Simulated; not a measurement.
Input

```yaml
crystal:
  lattice:
    - [0.0, 2.8973209768, 2.8973209768]
    - [2.8973209768, 0.0, 2.8973209768]
    - [2.8973209768, 2.8973209768, 0.0]
  atoms:
    - { symbol: Pd, position: [0.125, 0.125, 0.125] }
    - { symbol: Pd, position: [0.875, 0.875, 0.875] }
hamiltonian:
  xc: revpbe
  pseudopotentials:
    kind: paw
    paw:
      Pd: "pseudopotentials/Pd.paw"
basis:
  ecutwfc: 420
  fft_grid_basis: typed
kpoints:
  mp_grid: { grid: [11, 11, 11], shift: [0, 0, 0] }
magnetization:
  spin_polarized: false
scf:
  occupations: { method: fermi_dirac, width: 0.1 }
  lower_state_search: "off"
output:
  stress: true
  write_density: true
  write_potential: true
  elf: true
  volumetric_format: npy
```

Output

```
Engine: dft, x86_64-unknown-linux-gnu
Pseudopotentials: kind: paw
Pseudopotential: Pd, paw, valence charge 18, recommended cutoff 420 eV (normal) 
Functional definition: revPBE
  parameter kappa = 1.245
  parameter beta = 0.06672455060314922
  exchange = pbe_x(kappa = kappa, mu = beta*pi^2/3)
  correlation = pbe_c(beta = beta)
Crystal: 2 atoms, lattice volume = 48.643 Å³
Basis set: ecut = 420 eV, 941 PW (Γ)
Bands: 22, of which v1, the nominal top of the filled ones, is band 18 counted from 1 (17 counted from 0)
Symmetry: 48 space group operations
Space group: Fd-3m (ITA 227), of the structure as read, at distance tolerance 3.7e-5 Å
k-points: 56 of 1331
Non-local potential: Pd, projectors of the file, l = 0: 2, l = 1: 2, l = 2: 2, l = 3: 1
PAW form: soft (Blöchl's): semilocal exchange-correlation on the pseudo side does not see the compensation charge
PAW frozen core: Pd, regenerated for the run's functional, and the local potential with it (the file was generated under x = pbe(κ = 0.804, μ = 0.2195149727645171), c = pbe(β = 0.06672455060314922))
PAW one-centre angular grid: Pd, 590 points (default); XC on 64 Gauss nodes
Initial density: superposition of atomic densities (neutral atoms: chi_scale 0, normalization atom), corrected by the library's trained network
Initial wavefunctions: pseudopotential atomic-orbital guess
Functional: x = revpbe(κ = 1.245, μ = 0.2195149727645171), c = pbe(β = 0.06672455060314922)
SCF iter   1: F=—  HF=-13954.655185 eV  |F-HF|=—  |Δ(HF+E_count)|=         —  Δρ=7.26e-3  dr2=1.82e-2  ethr=1.77e-3  ⟨swp⟩=5.3  Hψ=5319  notcnv=0
SCF iter   2: F=—  HF=-13954.654109 eV  |F-HF|=—  |Δ(HF+E_count)|=   1.08e-3  Δρ=3.83e-3  dr2=5.42e-3  ethr=5.04e-5  ⟨swp⟩=2.0  Hψ=2249  notcnv=0
SCF iter   3: F=—  HF=-13954.653543 eV  |F-HF|=—  |Δ(HF+E_count)|=   5.66e-4  Δρ=1.27e-3  dr2=9.05e-4  ethr=1.51e-5  ⟨swp⟩=3.0  Hψ=2314  notcnv=0
SCF iter   4: F=—  HF=-13954.653399 eV  |F-HF|=—  |Δ(HF+E_count)|=   1.44e-4  Δρ=3.53e-4  dr2=7.93e-5  ethr=2.52e-6  ⟨swp⟩=2.3  Hψ=1806  notcnv=0
SCF iter   5: F=—  HF=-13954.653399 eV  |F-HF|=—  |Δ(HF+E_count)|=   2.60e-8  Δρ=4.89e-5  dr2=1.47e-6  ethr=2.20e-7  ⟨swp⟩=2.0  Hψ=1734  notcnv=0
SCF iter   6: F=-13954.653399 eV  HF=-13954.653399 eV  |F-HF|=9.78e-9  |Δ(HF+E_count)|=   3.37e-8  Δρ=2.31e-6  dr2=3.18e-9  ethr=2.78e-10  ⟨swp⟩=6.3  Hψ=8112  notcnv=0
SCF 1 converged in 6 iterations: F = -13954.653399 eV  dr2 = 3.18e-9
SCF converged after 6 iterations
Free energy (F): -13954.653399 eV
Harris-Foulkes:  -13954.653399 eV  (|F-HF|=9.78e-9)
Internal energy: -13954.477141 eV  (E = F + TS)
E sigma→0 (E₀):  -13954.565270 eV
Entropy (-TS):   -0.176257 eV (-88.129 meV/atom)
Fermi energy:    10.199459 eV
--- Per-component energies (eV) ---
  E_band       = -608.565095
  E_kinetic    = 1028.259576
  E_local      = -5473.303586  (includes V_loc(G=0)·N_el)
  E_nonlocal   = 435.082006
  E_hartree    = 2240.909064
  E_xc         = -334.983442
  E_vxc        = -419.138390  (∫ρ·V_xc dr)
  E_paw        = -7513.170274  (= ΣΔE_a)
  E_vpaw       = -661.281592  (= ΣTr[D̂ρ^β])
  E_aug_tail   = 0.000435  (compensation charges beyond the density's cutoff)
  E_ewald      = -4337.114597
  E_core_change = -0.156323  (= ΣΔE_core)
  E_smearing   = -0.176257  (= −TS)
  E_closure    = 0.000000  (closes the sum)
  Σ components = -13954.653399   (vs F -13954.653399, Δ=0.00e0)
--- Stress (GPa, compression-positive) ---
        2.646743       0.000000       0.000000
       -0.000000       2.646743       0.000000
       -0.000000       0.000000       2.646743
  P = ⅓ Tr σ = 2.6467 GPa (26.467 kbar)
--- Band table (eV; the first three rows and the last of 56) ---
  k-point 0: bands = ["-73.7361", "-73.6157", "-39.5757", "-39.5757", "-39.5757", "-39.2814", "-39.2814", "-39.2814", "5.7258", "6.8697", "6.8697", "6.9981", "6.9981", "6.9981", "8.8713", "8.8713", "8.8713", "10.0062", "10.0062", "21.8201", "21.8201", "21.8201"]
  k-point 1: bands = ["-73.7343", "-73.6175", "-39.5781", "-39.5781", "-39.5745", "-39.2828", "-39.2790", "-39.2790", "5.8439", "6.7843", "6.7843", "7.0007", "7.1146", "7.1146", "8.8306", "8.8585", "8.8585", "10.0083", "10.0083", "19.7014", "21.0746", "21.0746"]
  k-point 2: bands = ["-73.7291", "-73.6227", "-39.5843", "-39.5843", "-39.5711", "-39.2868", "-39.2727", "-39.2727", "6.1696", "6.7134", "6.7134", "7.0199", "7.2545", "7.2545", "8.7453", "8.8484", "8.8484", "10.0056", "10.0056", "17.4304", "20.2382", "20.2382"]
  k-point 55: bands = ["-73.6816", "-73.6704", "-39.6340", "-39.6279", "-39.4494", "-39.4102", "-39.2295", "-39.2238", "6.4043", "6.4710", "7.2537", "7.4284", "7.8447", "8.1160", "8.2495", "8.4675", "10.2163", "10.2648", "12.1365", "12.6499", "13.4522", "14.5592"]
```

Launched by

```sh
dft run input.yaml --threads 2 --pin off --max-ram 5120MiB --backend cpu --events-out ev --progress --plain --runs-dir out
```

On 2 threads of Intel(R) Xeon(R) Platinum 8488C (Sapphire Rapids) (shared host) this took about 1.8 s of wall time and 3.1 s of CPU time.
